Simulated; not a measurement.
What a trial cell of ScCu relaxes into

All numbers below come from DFT PBE, scalar-relativistic, plane waves, PAW. Cutoff 420 eV, Γ-centred k mesh, Gaussian smearing, no spin polarisation in the final step.

The start puts ScCu on the CoSn structure type (P6/mmm, No. 191), with Sc in place of Co, Cu in place of Sn, at a guessed volume.

```yaml
crystal:
  lattice:
    - [5.25275, 0.00000, 0.00000]
    - [-2.62637, 4.54901, 0.00000]
    - [0.00000, 0.00000, 4.23801]
  atoms:
    - { symbol: Sc, position: [0.50000, 0.00000, 0.00000] }
    - { symbol: Sc, position: [0.50000, 0.50000, 0.00000] }
    - { symbol: Sc, position: [0.00000, 0.50000, 0.00000] }
    - { symbol: Cu, position: [0.00000, 0.00000, 0.00000] }
    - { symbol: Cu, position: [0.33333, 0.66667, 0.50000] }
    - { symbol: Cu, position: [0.66667, 0.33333, 0.50000] }
```

Cell and atoms relax at zero pressure; the relaxation can't lower the symmetry of the start. After a coarse first stage the cell is made exact in the group found at 0.06 Å.

The zero of energy is the elements' standard structures at the same level; no fitted shifts are applied.

Problem. Describe the relaxed structure.

Solution. It keeps P6/mmm (No. 191). The result has the CoSn (Sc on Co sites) structure. Conventional cell: a = 6.194 Å, c = 4.058 Å. Sc is coordinated by 4 Cu at 2.70 Å, 2 Cu at 3.10 Å and 4 Sc at 3.10 Å; Cu on Wyckoff site a (1 atom of the primitive cell) is coordinated by 6 Sc at 3.10 Å; Cu on Wyckoff site d (2 atoms of the primitive cell) is coordinated by 6 Sc at 2.70 Å.

```cif
data_structure
_symmetry_space_group_name_H-M 'P6/mmm'
_symmetry_Int_Tables_number 191
_cell_length_a 6.1944
_cell_length_b 6.1944
_cell_length_c 4.0580
_cell_angle_alpha 90.000
_cell_angle_beta 90.000
_cell_angle_gamma 120.000
_cell_volume 134.85
loop_
_atom_site_label
_atom_site_type_symbol
_atom_site_symmetry_multiplicity
_atom_site_Wyckoff_symbol
_atom_site_fract_x
_atom_site_fract_y
_atom_site_fract_z
_atom_site_occupancy
Sc1 Sc 3 f 0.50000 0.00000 0.00000 1
Cu1 Cu 1 a 0.00000 0.00000 0.00000 1
Cu2 Cu 2 d 0.33333 0.66667 0.50000 1
```

Problem. What are its volume, energy, density and gap?

Solution. The volume per atom is 22.47 Å³ and the density is 4.01 g/cm³. The energy over the elements is 0.37 eV/atom and the gap on the 6×6×10 mesh is 0 eV (a metal).

The final run used a 6×6×10 mesh on its 6-atom cell and 0.10 eV smearing. For metals, differences of a few meV/atom aren't resolved. Symmetry constrained the relaxation, so the result can be a saddle point.

Cost: 3 runs of about 3.1 core-minutes in all, on Arm Neoverse V1 (shared hosts).